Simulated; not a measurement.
This Mo₃WSe₈ structure is the end of a relaxation. The cell was found from a structure generator's guess, not taken from experiment.

Method: DFT PBE, scalar-relativistic, plane waves, PAW. Cutoff 420 eV, Γ-centred mesh, Gaussian smearing, no spin polarisation.

```
CELL_PARAMETERS angstrom
3.32082 0.00000 0.00000
-1.66041 2.87592 0.00000
0.00000 0.00000 29.63809
ATOMIC_POSITIONS crystal
Mo 0.33333 0.66667 0.50000
Mo 0.66667 0.33333 0.74943
Mo 0.66667 0.33333 0.25057
W 0.33333 0.66667 0.00000
Se 0.33333 0.66667 0.69311
Se 0.33333 0.66667 0.19426
Se 0.66667 0.33333 0.44369
Se 0.66667 0.33333 0.94337
Se 0.33333 0.66667 0.80574
Se 0.33333 0.66667 0.30689
Se 0.66667 0.33333 0.55631
Se 0.66667 0.33333 0.05663
```

The zero of energy is the elements' standard structures at the same level; no fitted shifts are applied.

(1) What space group does it have?

(2) How far does it lie from the elements in energy?

(3) Is it a metal?

Answers

(1) P-6m2 (No. 187), with Mo and W ordered on 2H molybdenite sites. Conventional cell: a = 3.321 Å, c = 29.638 Å. Around Mo on a site of symmetry -6m2 lie 6 Se at 2.54 Å; Mo on a site of symmetry 3m is surrounded by 6 Se at 2.54 Å; W is surrounded by 6 Se at 2.55 Å; around Se on its first site lie 3 Mo at 2.54 Å; 3 more sites not described.

(2) −0.653 eV/atom. A negative formation energy is needed for stability but isn't enough: competing phases decide.

(3) No, the gap on the 12×12×1 mesh is 1.23 eV.

The last run used a 12×12×1 mesh (in the run's order of axes) for its 12-atom cell and Gaussian smearing of 0.02 eV. Weakly bound directions are ill-defined at this level, which has no dispersion term. Spin–orbit coupling, which can matter for W, is left out. Kohn–Sham gaps at this level usually fall short of measured ones. The reference form of Se is held partly by dispersion forces, which this level lacks. A structure relaxed within its symmetry needn't be a true minimum.

Wall times with 12 atoms in the input, where recorded: PBE single point, 6.8 s; PBE cell relaxation (2 runs), 11 to 43 s each. They ran on 4 threads of AMD EPYC 9R45 (Zen 5). Launch command: `dft run input.yaml --threads 4 --pin off --max-ram 8192MiB --backend cpu --events-out ev --progress --plain --runs-dir out`. The times give a sense of scale, and aren't a controlled comparison. The hosts were shared, so the times are rough. The program was a development build.
